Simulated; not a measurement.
An input:

```yaml
crystal:
  lattice:
    - [0.0, 2.4127936107, 2.4127936107]
    - [2.4127936107, 0.0, 2.4127936107]
    - [2.4127936107, 2.4127936107, 0.0]
  atoms:
    - { symbol: Be, position: [0.125, 0.125, 0.125] }
    - { symbol: Be, position: [0.875, 0.875, 0.875] }
hamiltonian:
  xc: lda
  pseudopotentials:
    kind: paw_fr
    paw:
      Be: "pseudopotentials/Be.paw"
basis:
  ecutwfc: 420
  fft_grid_basis: typed
kpoints:
  mp_grid: { grid: [11, 11, 11], shift: [0, 0, 0] }
magnetization:
  noncollinear: true
  spin_orbit: true
scf:
  occupations: { method: fermi_dirac, width: 0.1 }
```

Terminal output

```
Warning: the record states the generating functional pbe (its physics header spells it `PBE`), which answers neither for hamiltonian.xc's functional nor for the lda family's — results may be inconsistent (PPs are generated against a specific XC)
Engine: dft, x86_64-unknown-linux-gnu
Pseudopotentials: kind: paw_fr
Pseudopotential: Be, paw_fr, valence charge 2, recommended cutoff 420 eV (normal) 
Functional definition: SPW92
  exchange = slater_x
  correlation = pw_c
non-collinear run that drives no moment, with spin-orbit: no starting moment large enough to seed its density (crystal.atoms[].spin), no starting occupations that ask for one, no magnetisation constraint and no magnetic field, so the semilocal B_xc is pinned to zero
Crystal: 2 atoms, lattice volume = 28.093 Å³
Basis set: ecut = 420 eV, 537 PW (Γ)
Bands: 12, of which v1, the nominal top of the filled ones, is band 4 counted from 1 (3 counted from 0)
Symmetry: 48 space group operations + 48 with time reversal
Magnetic group: BNS 227.129 (UNI 1631), of the structure as read, at distance tolerance 3.0e-5 Å
k-points: 56 of 1331
Projection manifold: j_resolved (fully-relativistic pseudo-atomic orbitals)
Non-local potential: Be, projectors of the file, l = 0: 2, l = 1: 4, l = 2: 2
PAW form: soft (Blöchl's): semilocal exchange-correlation on the pseudo side does not see the compensation charge
PAW frozen core: Be, regenerated for the run's functional, and the local potential with it (the file was generated under x = pbe(κ = 0.804, μ = 0.2195149727645171), c = pbe(β = 0.06672455060314922))
PAW one-centre angular grid: Be, 110 points (default); XC on 64 Gauss nodes
Initial density: superposition of atomic densities (chi_scale 0.1, normalization cell)
Initial wavefunctions: pseudopotential atomic-orbital guess
Functional: x = slater, c = lda
SCF iter   1: F=—  HF=-173.013701 eV  |F-HF|=—  |Δ(HF+E_count)|=         —  Δρ=1.23e-2  dr2=5.66e-2  dr2_m=0.00e0 (ungated)  ethr=3.10e-3  |M|=0.00e0 ∫|m|=0.00e0 μB  |m|>n=0.0e0 m-floor=0.0e0 τ_xc=0.0e0  β_m=0.30  ⟨swp⟩=5.2  Hψ=2165  notcnv=0
SCF iter   2: F=—  HF=-173.004238 eV  |F-HF|=—  |Δ(HF+E_count)|=   9.46e-3  Δρ=8.12e-3  dr2=2.37e-2  dr2_m=0.00e0 (ungated)  ethr=1.41e-3  |M|=0.00e0 ∫|m|=0.00e0 μB  |m|>n=0.0e0 m-floor=0.0e0 τ_xc=0.0e0  β_m=0.59  ⟨swp⟩=1.0  Hψ=560  notcnv=0
SCF iter   3: F=—  HF=-172.998400 eV  |F-HF|=—  |Δ(HF+E_count)|=   5.84e-3  Δρ=3.64e-4  dr2=3.32e-5  dr2_m=0.00e0 (ungated)  ethr=5.93e-4  |M|=0.00e0 ∫|m|=0.00e0 μB  |m|>n=0.0e0 m-floor=0.0e0 τ_xc=0.0e0  β_m=0.79  ⟨swp⟩=2.2  Hψ=419  notcnv=0
SCF iter   4: F=—  HF=-172.998409 eV  |F-HF|=—  |Δ(HF+E_count)|=   9.25e-6  Δρ=6.09e-5  dr2=4.82e-7  dr2_m=0.00e0 (ungated)  ethr=8.31e-7  |M|=0.00e0 ∫|m|=0.00e0 μB  |m|>n=0.0e0 m-floor=0.0e0 τ_xc=0.0e0  β_m=0.85  ⟨swp⟩=2.0  Hψ=423  notcnv=0
SCF iter   5: F=-172.998410 eV  HF=-172.998410 eV  |F-HF|=6.91e-10  |Δ(HF+E_count)|=   5.57e-7  Δρ=2.51e-6  dr2=7.97e-10  dr2_m=0.00e0 (ungated)  ethr=2.50e-9  |M|=0.00e0 ∫|m|=0.00e0 μB  |m|>n=0.0e0 m-floor=0.0e0 τ_xc=0.0e0  ⟨swp⟩=2.0  Hψ=587  notcnv=0
SCF 1 converged in 5 iterations: F = -172.998410 eV  dr2 = 7.97e-10
SCF converged after 5 iterations
Magnetization: |M| = 0.0000 μB,  M = (+0.0000, +0.0000, +0.0000) μB
Absolute magnetization: 0.0000 μB (∫|m|)
  site 0: m = (+0.0000, +0.0000, +0.0000) μB, |m| = 0.0000 μB  (R = 0.86 Å)
  site 1: m = (+0.0000, +0.0000, +0.0000) μB, |m| = 0.0000 μB  (R = 0.86 Å)
Free energy (F): -172.998410 eV
Harris-Foulkes:  -172.998410 eV  (|F-HF|=6.91e-10)
Internal energy: -172.971097 eV  (E = F + TS)
E sigma→0 (E₀):  -172.984753 eV
Entropy (-TS):   -0.027313 eV (-13.656 meV/atom)
Fermi energy:    2.469489 eV
--- Per-component energies (eV) ---
  E_band       = -1.344107
  E_kinetic    = 32.976819
  E_local      = -9.728948  (includes V_loc(G=0)·N_el)
  E_nonlocal   = 11.971395
  E_hartree    = 1.520731
  E_xc         = -35.100145
  E_vxc        = -36.377610  (∫ρ·V_xc dr)
  E_paw        = -110.374293  (= ΣΔE_a)
  E_vpaw       = -3.227241  (= ΣTr[D̂ρ^β])
  E_aug_tail   = -0.000001  (compensation charges beyond the density's cutoff)
  E_ewald      = -64.297238
  E_core_change = 0.060583  (= ΣΔE_core)
  E_smearing   = -0.027313  (= −TS)
  E_closure    = -0.000000  (closes the sum)
  Σ components = -172.998410   (vs F -172.998410, Δ=0.00e0)
```

Timing: the run behind this (2 atoms in its input) took 0.47 s on 2 threads (processor not recorded). The program was a development build.
